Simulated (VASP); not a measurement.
# GeNH₃: constrained RPA: how the levels kept from screening move one pair's Coulomb integrals

GeNH₃, molecule in box, 5 atoms in the cell. PBE, constrained RPA for the effective Coulomb interaction; PAW potentials N_GW, Ge_d_GW, H_GW (PBE set).

Room added around the molecule (Å): 8; Target states: HOMO and LUMO; Empty bands asked for: 304; Cutoff of the response function (eV): 80.

## Input

INCAR.step1:
```
SYSTEM = GeH3N
ALGO     = Normal         ! electronic algorithm
EDIFF    = 1E-7           ! SCF threshold, eV
ENCUT    = 420            ! plane-wave cutoff, eV
GGA      = PE             ! functional
ISMEAR   = -1             ! smearing method
LASPH    = .True.         ! aspherical terms in the spheres
LCHARG   = .False.        ! write CHGCAR
LWAVE    = .True.         ! write WAVECAR
NELM     = 150            ! most SCF steps
PREC     = Accurate       ! precision mode
SIGMA    = 0.02           ! smearing width, eV
```

INCAR.step2, as INCAR.step1 but for:
```
- NELM = 150
+ LOPTICS = .True.
+ NBANDS = 315
+ NELM = 40
+ NELMIN = 12
```

INCAR.step3:
```
SYSTEM = GeH3N
ALGO     = CRPA           ! electronic algorithm
ENCUT    = 420            ! plane-wave cutoff, eV
ENCUTGW  = 80             ! cutoff of the response function
GGA      = PE             ! functional
ISMEAR   = -1             ! smearing method
LASPH    = .True.         ! aspherical terms in the spheres
LCHARG   = .False.        ! write CHGCAR
LOCALIZED_BASIS= BLOCH        
LWAVE    = .False.        ! write WAVECAR
NBANDS   = 316            ! bands
NTARGET_STATES= 11 12        
PREC     = Accurate       ! precision mode
PRECFOCK = Fast         
SIGMA    = 0.02           ! smearing width, eV
```

INCAR.step4, as INCAR.step3 but for:
```
+ NCRPA_BANDS = 11 12
```

INCAR.step5 to INCAR.step6 change the same tag again: NCRPA_BANDS = 10 11 12 13, 9 10 11 12 13 14.

KPOINTS:
```
k-points
0
Gamma
  1 1 1
```

POSCAR:
```
GeH3N
1.0
    9.9700000000      0.0000000000      0.0000000000
    0.0000000000     11.3000000000      0.0000000000
    0.0000000000      0.0000000000      8.9800000000
N Ge H
1 1 3
Direct
    0.4913741200      0.4336460200      0.5134075700
    0.5989869600      0.5624601700      0.5314922000
    0.5179237700      0.3540177000      0.5543763900
    0.4010130400      0.4320619500      0.4633073500
    0.4947642900      0.6459823000      0.4456236100
```

Commands (each step's output is kept before the next begins):
```
cat potpaw_PBE.64/N_GW/POTCAR potpaw_PBE.64/Ge_d_GW/POTCAR potpaw_PBE.64/H_GW/POTCAR > POTCAR
cp INCAR.step1 INCAR
mpirun -np 4 vasp_std > vasp.out
cp INCAR.step2 INCAR
mpirun -np 4 vasp_std > vasp.out
cp INCAR.step3 INCAR
mpirun -np 4 vasp_std > vasp.out
rm WFULL*.tmp
cp INCAR.step4 INCAR
mpirun -np 4 vasp_std > vasp.out
rm WFULL*.tmp
cp INCAR.step5 INCAR
mpirun -np 4 vasp_std > vasp.out
rm WFULL*.tmp
cp INCAR.step6 INCAR
mpirun -np 4 vasp_std > vasp.out
```

## Result

- Smallest screened Coulomb mean in the table (eV): 7.10
- Largest (eV): 7.32

The same integrals with different levels kept from screening:

| Transitions left out of the screening | Number of target states | Screened Coulomb mean (eV) | Screened exchange between states (eV) | Bare exchange between states (eV) |
|---|---|---|---|---|
| nothing | 2 | 7.10 | 0.29 | 0.69 |
| HOMO and LUMO (bands 11 to 12) | 2 | 7.11 | 0.44 | 0.69 |
| HOMO-1 to LUMO+1 (bands 10 to 13) | 2 | 7.24 | 0.44 | 0.69 |
| HOMO-2 to LUMO+2 (bands 9 to 14) | 2 | 7.32 | 0.46 | 0.69 |

Target levels:

| Band | Energy (eV) | Occupation |
|---|---|---|
| 11 | -5.33 | 1.00 |
| 12 | -2.24 | 0.00 |

VASP 6.6.1 took 158 s on 4 cores (Intel Xeon Platinum 8259CL @ 2.50GHz (Skylake/Cascade Lake)), a shared host.
